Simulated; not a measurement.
Theory: DFT PBE, scalar-relativistic, plane waves, PAW. Settings: cutoff 420 eV, Γ-centred meshes spaced at most about 0.3 Å⁻¹, and about 0.25 Å⁻¹ or finer for metals (2π included), Gaussian smearing. No spin polarisation.

The zero of energy is the elements' standard structures at the same level; no fitted shifts are applied.

These are static total energies at zero pressure. The comparison covers the computed candidates alone. The reference form of S is held partly by dispersion forces, which this level lacks.

A search for Ti2GeS3 gave 4 distinct relaxed structures. Coordination counts Ge or S atoms around Ti (for each partner element, those within 1.25 times its shortest distance or 1.15 times the sum of covalent radii, where it is the nearest in units of that sum or under 1.3; a plus sign parts groups by distance over the sum of covalent radii). Cells relaxed within their symmetry can be saddle points.

Question: Which structure of Ti2GeS3 came out lowest?

Answer: The one with space group P6_3/mmc (No. 194), reached from: a relaxed cell, shaken at random and relaxed again. It has a = 3.308 Å, c = 22.898 Å, 18.1 Å³/atom, no gap on the mesh. Ti is surrounded by 6 S at 2.40–2.50 Å; Ge has 2 S at 2.65 Å and 6 Ge at 3.31 Å; S on a site of symmetry -6m2 is surrounded by 6 Ti at 2.50 Å; around S on a site of symmetry 3m lie 3 Ti at 2.40 Å and 1 Ge at 2.65 Å. Its energy over the elements is −1.05 eV/atom. It lies below the elements, which doesn't yet make it stable against other compounds or structures. An observed structure of this formula, if there is one, may be missing.

```yaml
crystal:
  lattice:
    - [3.30771, 0.00000, 0.00000]
    - [-1.65385, 2.86456, 0.00000]
    - [0.00000, 0.00000, 22.89770]
  atoms:
    - { symbol: Ti, position: [0.66667, 0.33333, 0.67929] }
    - { symbol: Ti, position: [0.66667, 0.33333, 0.82071] }
    - { symbol: Ti, position: [0.33333, 0.66667, 0.17929] }
    - { symbol: Ti, position: [0.33333, 0.66667, 0.32071] }
    - { symbol: Ge, position: [0.00000, 0.00000, 0.00000] }
    - { symbol: Ge, position: [0.00000, 0.00000, 0.50000] }
    - { symbol: S, position: [0.33333, 0.66667, 0.75000] }
    - { symbol: S, position: [0.00000, 0.00000, 0.88441] }
    - { symbol: S, position: [0.00000, 0.00000, 0.11559] }
    - { symbol: S, position: [0.00000, 0.00000, 0.38441] }
    - { symbol: S, position: [0.00000, 0.00000, 0.61559] }
    - { symbol: S, position: [0.66667, 0.33333, 0.25000] }
```

Question: How much higher is the P6_3/mmc structure with 17.0 Å³/atom and coordination Ti 6 (reached from: a cell proposed by chemical analogy)?

Answer: 63 meV/atom. It has no gap on its mesh.

Question: How much higher is the P-6m2 structure with 16.6 Å³/atom and coordination Ti 6+1 (reached from: a cell proposed by chemical analogy)?

Answer: 36 meV/atom. It has no gap on its mesh.

Some structure types and database cells were kept out of the candidates from the start, so a known form may be missing.
